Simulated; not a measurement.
Computed with DFT PBE, scalar-relativistic, plane waves, PAW. All cells share a 420 eV cutoff and Γ-centred k meshes spaced about 0.3 Å⁻¹ or finer (0.25 for metals, 2π included). No spin polarisation.

Temperature and zero-point effects are left out.

Two relaxed structures of Ca₂Bi:

A.

```
CELL_PARAMETERS angstrom
2.86660 -4.83130 0.00000
2.86660 4.83130 0.00000
0.00000 0.00000 7.03314
ATOMIC_POSITIONS crystal
Ca 0.16495 0.83505 0.25000
Ca 0.83505 0.16495 0.75000
Ca 0.50000 0.50000 0.50000
Ca 0.50000 0.50000 0.00000
Bi 0.82888 0.17112 0.25000
Bi 0.17112 0.82888 0.75000
```

B.

```
CELL_PARAMETERS angstrom
0.00000 3.78432 3.78432
3.78432 0.00000 3.78432
3.78432 3.78432 0.00000
ATOMIC_POSITIONS crystal
Ca 0.75000 0.75000 0.75000
Ca 0.25000 0.25000 0.25000
Bi 0.50000 0.50000 0.50000
```

Question: Which form is favoured at zero pressure, and by what margin per atom?

Answer: B is lower, by 25 meV/atom. A has space group Cmcm (No. 63), 32.5 Å³/atom and no gap on its mesh; B has the fluorite type, space group Fm-3m (No. 225), 36.1 Å³/atom and no gap. Counting all near atoms (those within 1.25 times the shortest distance at each site; a plus sign parts nearer from farther groups; a slash parts the counts of unlike sites), A has Ca 11/14, Bi 11 and B has Ca 4+6, Bi 8. The lower one is the more open, so pressure narrows the difference. In A, around Ca on a site of symmetry m2m lie 3 Bi at 3.25–3.28 Å, 2 Bi at 3.52 Å and 6 Ca at 3.68–3.72 Å; Ca on a site of symmetry 2/m is surrounded by 8 Ca at 3.52–3.72 Å and 6 Bi at 3.63–3.75 Å; Bi is surrounded by 3 Ca at 3.25–3.28 Å and 8 Ca at 3.52–3.75 Å. In B, Ca is surrounded by 4 Bi at 3.28 Å and 6 Ca at 3.78 Å; Bi has 8 Ca at 3.28 Å. Both come from trial cells of a structure search, whose lowest cell (I4/mmm, 33.5 Å³/atom) lies 122 meV/atom below the lower of the two. The part of the Crystallography Open Database at hand lists Ca2Bi in space group No. 139, which no cell shown has.

For metals, differences of a few meV/atom aren't resolved. These runs have no spin–orbit coupling, which can matter for Bi. Cells relaxed within their symmetry can be saddle points. Some candidate types were left out of the draw beforehand, so a known form may be missing.

Cost: 3 of the runs behind this (PBE cell relaxation; inputs of 3 to 6 atoms) took 49 s to 2.1 min of wall time each, on one thread of Intel Xeon Platinum 8175M (Skylake/Cascade Lake). Launch command: `dft run input.yaml --threads 1 --pin off --max-ram 2560MiB --backend cpu --events-out ev --progress --plain --runs-dir out`. The hosts were shared, so the times are rough. The program was a development build.
